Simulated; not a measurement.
A run on Al3InAs4 as one 8-atom ordering (P-4m2) on the zincblende lattice left the output below. The cell was relaxed beforehand with r2SCAN.

Structure:
```
CELL_PARAMETERS angstrom
4.08699 0.00000 0.00000
0.00000 4.08699 0.00000
0.00000 0.00000 11.57146
ATOMIC_POSITIONS crystal
Al 0.00000 0.00000 0.75886
As 0.00000 0.50000 0.87946
Al 0.50000 0.50000 0.00000
As 0.50000 0.00000 0.12054
Al 0.00000 0.00000 0.24114
As 0.00000 0.50000 0.35962
In 0.50000 0.50000 0.50000
As 0.50000 0.00000 0.64038
```

What the program printed (shortened):
```
scf.n_extra_bands = 6 over 41 filled bands (N_el = 82.0): the run solves 47 bands
Crystal: 8 atoms, lattice volume = 193.284 Å³
Basis set: ecut = 420 eV, 3791 PW (Γ)
Bands: 47, of which v1, the nominal top of the filled ones, is band 41 counted from 1 (40 counted from 0)
Symmetry: 8 space group operations
Space group: P-4m2 (ITA 115)
k-points: 20 of 72
preconditioner: auto → Resta (q_TF=auto, 2.365 Å⁻¹)  ε∞=3.9  [insulator: Δε(μ)=1.228 eV  σ=0.020 eV  ℏωp=17.3 eV]
SCF 1 converged in 7 iterations: F = -26638.159601 eV  dr2 = 2.91e-8
SCF converged after 7 iterations
Free energy (F): -26638.159601 eV
Fermi energy:    7.367815 eV
--- Per-component energies (eV) ---
  E_band       = -1123.139106
  E_kinetic    = 726.091756
  E_local      = -9989.717598
  E_nonlocal   = -2283.274405
  E_hartree    = 5158.432699
  E_xc         = -651.259516
  E_vxc        = -503.226838
  E_paw        = -12900.043668
  E_vpaw       = 610.126266
  E_ewald      = -6698.388924
--- Forces (eV/Å), atoms counted from 1 ---
  atom   1  Al      0.00000      0.00000      0.01030
  atom   2  As      0.00000      0.00000    -0.00200
  atom   3  Al      0.00000      0.00000      0.00000
  atom   4  As      0.00000      0.00000      0.00200
  atom   5  Al      0.00000      0.00000    -0.01030
  atom   6  As      0.00000      0.00000    -0.04965
  atom   7  In      0.00000      0.00000      0.00000
  atom   8  As      0.00000      0.00000      0.04965
--- Stress (GPa, compression-positive) ---
        1.937099       0.000000       0.000000
        0.000000       1.937099       0.000000
        0.000000       0.000000       1.906619
  P = ⅓ Tr σ = 1.9269 GPa (19.269 kbar)
--- Band table (eV; the first three rows and the last of 20) ---
  k-point 0: bands = […, 5.1519, 5.4931, 5.4931, 6.5684, 6.7425, 6.7425, 7.9777, 8.1831, 8.8060, 9.0905, …]
  k-point 1: bands = […, 5.0241, 5.2421, 6.0193, 6.0193, 6.4084, 6.4084, 8.2354, 8.5978, 9.0481, 9.3332, …]
  k-point 2: bands = […, 5.1522, 5.2547, 5.4199, 5.5968, 6.1555, 6.6791, 8.5848, 9.0864, 9.4382, 9.7983, …]
  k-point 19: bands = […, 4.1170, 4.1249, 4.1249, 4.1749, 4.2135, 4.2135, 9.1252, 9.1252, 9.2703, 9.2703, …]
```

Problem. Write the input file that gave this output, leaving the band path aside.

Solution.
```yaml
crystal:
  # lattice and atoms as above
kpoints:
  mp_grid: { grid: [6, 6, 2] }
hamiltonian:
  xc: pbe
scf:
  occupations: { method: fermi_dirac, width: 0.02 }
  n_extra_bands: 6
output:
  forces: true
  stress: true
  eigenvalues: true
```
There is no exchange loop, so no exact exchange. The compression on the r2SCAN cell fits PBE, which tends to larger cells. A single point prints forces and stress when the output block asks for them. Close relatives of this functional can't be ruled out from these lines alone. Keys that only write grids to files are left aside. This is the file that was run; thresholds and some counts can't be read off the log exactly.

Run as `dft run input.yaml --threads 4 --pin off --max-ram 6451MiB --backend cpu --events-out ev --progress --plain --runs-dir out`. Wall time 19 s on 4 threads of Arm Neoverse V1, with other jobs on the host, load about 0.5 per core; peak host memory 0.78 GiB.

Spin-unpolarised throughout. Whether this structure exists isn't addressed.

No spin-orbit coupling is included; it can move band edges with weight on the heavy atoms by tenths of an eV.
